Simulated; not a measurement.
Crystal: SiTe.

```
Si Te
1.0
     3.76795    0.00000    0.00000
     0.00000    3.76795    0.00000
     0.00000    0.00000    3.76795
Si Te
1 1
Direct
  0.00000 0.00000 0.00000
  0.50000 0.50000 0.50000
```

The cell was built by a generator and needn't be a form met in nature.

| Property | Result |
| --- | --- |
| Program | unnamed code |
| Task | relaxation of cell and atoms |
| Functional | HSE06 |
| Potentials or basis | built-in PAW |
| Cutoff | 420 eV (not typed: the program's choice for these potentials) |
| k mesh | 4 × 4 × 4 |
| Occupations | fermi-dirac, width 0.05 eV |
| Spin | no spin polarisation |

At the start: volume 26.75 Å³/atom.

Question: How do energy, volume and symmetry change on relaxing?

Answer: It ends after 5 steps and the volume is 22.20 Å³/atom (-17.0 %); space group Pm-3m (No. 221, to 0.05 Å).

The path:
| step | energy change (eV) | largest force (eV/Å) | volume (Å³) |
| --- | --- | --- | --- |
| 1 | 0.0000 | 0.0000 | 53.50 |
| 2 | -0.2337 | 0.0000 | 46.05 |
| 3 | -0.2405 | 0.0000 | 43.36 |
| 4 | -0.2462 | 0.0000 | 44.40 |
| 5 | -0.2450 | 0.0000 | 44.40 |

Final structure:
```
CELL_PARAMETERS angstrom
3.54111 0.00000 0.00000
0.00000 3.54111 0.00000
0.00000 0.00000 3.54111
ATOMIC_POSITIONS crystal
Si 0.00000 0.00000 0.00000
Te 0.50000 0.50000 0.50000
```

Caveat: the k mesh is coarse (spacing up to 0.42 Å⁻¹), so the values aren't converged, least of all with exact exchange; the volume moved by over 15 %; the plane-wave basis is chosen anew once the cell has moved, so the energies of steps on either side of that aren't comparable; the PAW data sets come from PBE, with cores solved anew for the run's functional, which leaves a small shift of forces and pressure.

Timing: the HSE06 cell relaxation behind this (2 atoms in its input) needed 62 s on one NVIDIA H100 GPU, with 2 threads of AMD EPYC 7R13 (Zen 3). The host was shared, and the program was a development build.
